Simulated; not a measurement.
A free-standing sheet of 3 atoms a cell, a = 3.618 Å, b = 3.618 Å, 3.71 Å between its outer atoms.

The calculation used DFT PBE+D3(BJ), scalar-relativistic, plane waves, PAW. Cutoff 420 eV; k points 15×15×1 on the computed 3-atom cell (Γ-centred); Gaussian smearing, width 0.10 eV; no spin polarisation. The sheet is isolated along c (Coulomb cut-off).

Path Γ–M–K–Γ, 16 steps a segment; levels in eV from the Fermi level, bands counted among those of the PAW valence electrons:

| k (1/Å) | point | band 19 | band 20 | band 21 | band 22 | band 23 | band 24 |
| --- | --- | --- | --- | --- | --- | --- | --- |
| 0.000 | Γ | -2.02 | -2.02 | -0.26 | 0.32 | 0.32 | 1.13 |
| 0.063 |  | -2.01 | -1.96 | -0.27 | 0.24 | 0.26 | 1.13 |
| 0.125 |  | -2.00 | -1.85 | -0.34 | 0.05 | 0.10 | 1.12 |
| 0.188 |  | -1.97 | -1.76 | -0.59 | -0.09 | -0.08 | 1.12 |
| 0.251 |  | -1.95 | -1.72 | -0.99 | -0.26 | -0.14 | 1.12 |
| 0.313 |  | -1.93 | -1.79 | -1.39 | -0.43 | -0.20 | 1.12 |
| 0.376 |  | -2.15 | -1.92 | -1.56 | -0.57 | -0.29 | 1.14 |
| 0.439 |  | -2.65 | -1.94 | -1.65 | -0.67 | -0.41 | 1.19 |
| 0.501 |  | -3.14 | -1.98 | -1.75 | -0.72 | -0.56 | 1.27 |
| 0.564 |  | -3.58 | -2.04 | -1.89 | -0.75 | -0.69 | 1.39 |
| 0.627 |  | -3.82 | -2.12 | -2.04 | -0.81 | -0.75 | 1.54 |
| 0.689 |  | -3.75 | -2.20 | -2.19 | -0.90 | -0.74 | 1.71 |
| 0.752 |  | -3.61 | -2.31 | -2.27 | -0.97 | -0.73 | 1.90 |
| 0.815 |  | -3.51 | -2.36 | -2.34 | -1.02 | -0.72 | 2.03 |
| 0.877 |  | -3.46 | -2.38 | -2.35 | -1.06 | -0.72 | 2.08 |
| 0.940 |  | -3.45 | -2.41 | -2.31 | -1.08 | -0.71 | 2.12 |
| 1.003 | M | -3.45 | -2.42 | -2.29 | -1.09 | -0.71 | 2.13 |
| 1.039 |  | -3.44 | -2.45 | -2.28 | -1.17 | -0.65 | 2.12 |
| 1.075 |  | -3.44 | -2.50 | -2.25 | -1.34 | -0.54 | 2.11 |
| 1.111 |  | -3.42 | -2.57 | -2.24 | -1.55 | -0.42 | 2.10 |
| 1.147 |  | -3.40 | -2.65 | -2.23 | -1.78 | -0.31 | 2.08 |
| 1.184 |  | -3.37 | -2.73 | -2.24 | -2.03 | -0.20 | 2.06 |
| 1.220 |  | -3.34 | -2.82 | -2.28 | -2.27 | -0.09 | 2.03 |
| 1.256 |  | -3.31 | -2.90 | -2.52 | -2.31 | 0.02 | 2.00 |
| 1.292 |  | -3.30 | -2.98 | -2.75 | -2.36 | 0.14 | 1.95 |
| 1.328 |  | -3.35 | -3.05 | -2.90 | -2.41 | 0.26 | 1.88 |
| 1.365 |  | -3.50 | -3.12 | -2.96 | -2.48 | 0.38 | 1.79 |
| 1.401 |  | -3.69 | -3.17 | -2.95 | -2.54 | 0.51 | 1.69 |
| 1.437 |  | -3.90 | -3.22 | -2.92 | -2.61 | 0.65 | 1.58 |
| 1.473 |  | -4.09 | -3.26 | -2.88 | -2.67 | 0.80 | 1.48 |
| 1.509 |  | -4.26 | -3.28 | -2.84 | -2.72 | 0.94 | 1.39 |
| 1.545 |  | -4.39 | -3.29 | -2.81 | -2.76 | 1.09 | 1.29 |
| 1.581 | K | -4.44 | -3.30 | -2.79 | -2.79 | 1.21 | 1.21 |
| 1.654 |  | -4.28 | -3.29 | -2.78 | -2.78 | 1.07 | 1.18 |
| 1.726 |  | -3.98 | -3.26 | -2.84 | -2.69 | 0.96 | 1.08 |
| 1.799 |  | -3.65 | -3.20 | -2.98 | -2.54 | 0.88 | 0.99 |
| 1.871 |  | -3.32 | -3.16 | -3.11 | -2.35 | 0.83 | 0.89 |
| 1.943 |  | -3.40 | -2.98 | -2.97 | -2.13 | 0.75 | 0.80 |
| 2.016 |  | -3.64 | -2.80 | -2.65 | -1.90 | 0.57 | 0.80 |
| 2.088 |  | -3.74 | -2.59 | -2.36 | -1.66 | 0.39 | 0.83 |
| 2.160 |  | -3.46 | -2.36 | -2.12 | -1.43 | 0.22 | 0.90 |
| 2.233 |  | -3.00 | -2.12 | -1.94 | -1.22 | 0.09 | 1.01 |
| 2.305 |  | -2.50 | -1.91 | -1.81 | -1.02 | 0.01 | 1.18 |
| 2.377 |  | -2.10 | -1.76 | -1.62 | -0.81 | -0.04 | 1.35 |
| 2.450 |  | -1.97 | -1.70 | -1.20 | -0.56 | -0.06 | 1.27 |
| 2.522 |  | -1.97 | -1.73 | -0.73 | -0.28 | -0.05 | 1.18 |
| 2.595 |  | -1.99 | -1.82 | -0.39 | -0.01 | 0.04 | 1.14 |
| 2.667 |  | -2.01 | -1.94 | -0.28 | 0.22 | 0.23 | 1.13 |
| 2.739 | Γ | -2.02 | -2.02 | -0.26 | 0.32 | 0.32 | 1.13 |

```yaml
Band_gap_on_the_sampled_k_points: none (metal)
Work_function: 4.37 eV
```

(1) It is made of Ta and Te. What are its formula and structure?

Spin-orbit coupling is left out, which matters for the bands of heavy elements.

## Answers

(1) TaTe2.

```
CELL_PARAMETERS angstrom
3.61798 0.00000 0.00000
-1.80899 3.13326 0.00000
0.00000 0.00000 32.00000
ATOMIC_POSITIONS crystal
Ta 0.00000 0.00000 0.50000
Te 0.33333 0.66667 0.55797
Te 0.66667 0.33333 0.44203
```

Other structures weren't ruled out.

Timing: the PBE+D3(BJ) single point behind this (3 atoms in its input) needed 82 s (wall time) on one thread (processor not recorded). The program was a development build.
